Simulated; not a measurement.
# NbN: strong compression

An exercise on one series of results from a longer session: the logs are not shown, and one member is left open.

Program: an electronic-structure code. Level of theory: DFT r²SCAN, with the methods named in each step. These are calculated values, not measurements.

## The system as given

Symmetry: Fm-3m, No. 225, cubic system. Conventional cell: a = 4.412 Å, b = 4.412 Å, c = 4.412 Å, α = 90.00°, β = 90.00°, γ = 90.00°. Around Nb (site symmetry m-3m) lie 6 N at 2.21 Å. N (site symmetry m-3m) is surrounded by 6 Nb at 2.21 Å.

Coordinates:

```xyz
2
Lattice="0.0000 2.2058 2.2058 2.2058 0.0000 2.2058 2.2058 2.2058 0.0000" Properties=species:S:1:pos:R:3 pbc="T T T"
Nb    0.0000    0.0000    0.0000
N     2.2058    2.2058    2.2058
```

Whether this phase is the stable one at these pressures isn't tested.

Atoms are numbered in the order of the input: Nb1, N2.

Set-up of the first run:

input.yaml reads:

```yaml
crystal:
  lattice:
    - [0.0, 2.2057995748, 2.2057995748]
    - [2.2057995748, 0.0, 2.2057995748]
    - [2.2057995748, 2.2057995748, 0.0]
  atoms:
    - { symbol: Nb, position: [0.0, 0.0, 0.0] }
    - { symbol: "N", position: [0.5, 0.5, 0.5] }
kpoints:
  mp_grid: { grid: [17, 17, 17] }
  band_path:
    path:
      - [0.0, 0.0, 0.0]
      - [0.5, 0.0, 0.5]
      - [0.625, 0.25, 0.625]
      - [0.375, 0.375, 0.75]
      - [0.0, 0.0, 0.0]
      - [0.5, 0.5, 0.5]
      - [0.5, 0.25, 0.75]
      - [0.5, 0.0, 0.5]
    npoints: 14
scf:
  occupations: { method: fermi_dirac, width: 0.08 }
hamiltonian:
  xc: r2scan
  pseudopotentials: { kind: all_electron, lapw: { basis_error: 0.001 } }
output:
  forces: true
  stress: true
  eigenvalues: true
  populations: true
  dos: { projected: true, de: 0.2, e_range: [-14, 8] }
```

Run with:

```console
> dft run input.yaml --threads 1 --pin off --max-ram 2048MiB --backend cpu --events-out ev --progress --plain --runs-dir out
```

Steps of the session up to this table: The reference volume, LAPW; Volume scaled by 1, crystal datasets; Volume scaled by 0.94, LAPW; Volume scaled by 0.88, LAPW; Volume scaled by 0.8, LAPW; Volume scaled by 0.72, LAPW; Volume scaled by 0.64, LAPW; Volume scaled by 0.55, LAPW; Volume scaled by 0.55, crystal datasets.

One table of the session follows, with a row left open; its other results are not shown here.

```
             method  volume over the first  volume (Å³/atom)  pressure (GPa)
               LAPW                      1            10.732           -0.08
               LAPW                   0.94            10.088           22.74
               LAPW                   0.88             9.445           54.30
               LAPW                    0.8             8.586          116.35
               LAPW                   0.72             7.727          214.13
               LAPW                   0.64             6.869          371.98
               LAPW                   0.55             5.903          679.58
                PAW                      1            10.732            0.00
                PAW                   0.94            10.088           22.84
                PAW                   0.88                 ?               ?
                PAW                    0.8             8.586          116.48
                PAW                   0.72             7.727          214.28
                PAW                   0.64             6.869          372.07
                PAW                   0.55             5.903          678.83
PAW (cutoff 800 eV)                   0.55             5.903          678.85
   crystal datasets                      1            10.732           -0.08
   crystal datasets                   0.55             5.903          679.61
```

Estimate the missing values for PAW, 0.88.

**Answer.** volume (Å³/atom): 9.445; pressure (GPa): 54.41.

Caveats from the session: Rows by PAW come from runs of the same series that aren't printed here. Warnings in the runs' records: crystal datasets made.

Timing: 18 timed runs behind this (inputs of 2 atoms) took 7.8 to 56 s of wall time each (median 32 s), on one thread of Arm Neoverse V1. The hosts were shared, so the times are rough. The program was a development build.
